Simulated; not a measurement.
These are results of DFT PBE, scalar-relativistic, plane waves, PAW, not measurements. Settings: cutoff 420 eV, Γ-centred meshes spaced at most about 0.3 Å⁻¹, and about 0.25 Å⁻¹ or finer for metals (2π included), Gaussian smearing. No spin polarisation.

These are static total energies at zero pressure.

Problem. Order these relaxed structures of Sn3C2 by energy, lowest first, with the energy over the lowest of them.
1.

```
CELL_PARAMETERS angstrom
3.49611 0.00000 0.00000
-1.74806 3.02772 0.00000
0.00000 0.00000 9.33853
ATOMIC_POSITIONS crystal
Sn 0.33333 0.66667 0.20644
Sn 0.66667 0.33333 0.79356
Sn 0.00000 0.00000 0.50000
C 0.00000 0.00000 0.07211
C 0.00000 0.00000 0.92789
```

2.

```
CELL_PARAMETERS angstrom
3.45877 0.00000 0.00000
-1.72938 2.99538 0.00000
0.00000 0.00000 8.22734
ATOMIC_POSITIONS crystal
Sn 0.00000 0.00000 0.00000
Sn 0.33333 0.66667 0.66847
Sn 0.66667 0.33333 0.33153
C 0.33333 0.66667 0.17500
C 0.66667 0.33333 0.82500
```

Solution. 1 (0 meV/atom), 2 (301 meV/atom). Forms: cell 1 P-3m1; cell 2 P-3m1. Counting C atoms around Sn (those within 1.25 times the shortest such distance or 1.15 times the sum of covalent radii, 1.27 where that leaves under three; the shortest distance is added where it exceeds 1.18 times the sum of covalent radii; a slash parts the counts of unlike sites): cell 1 has Sn 2 from 4.0 Å/3; cell 2 has Sn 3/6. Cell 1 holds C–C pairs (shortest 1.35 Å); in cell 2 the shortest C–C distance is 3.46 Å. Both come from invented guesses. The lowest form computed isn't among them: it has space group P-3m1 (No. 164), 24.7 Å³/atom and lies 0.61 eV/atom below the best shown. Even the lowest of the cells shown lies +0.72 eV/atom against the elements.

Cells relaxed within their symmetry can be saddle points. Some types were kept out of the candidates beforehand, so the set may lack a known form.
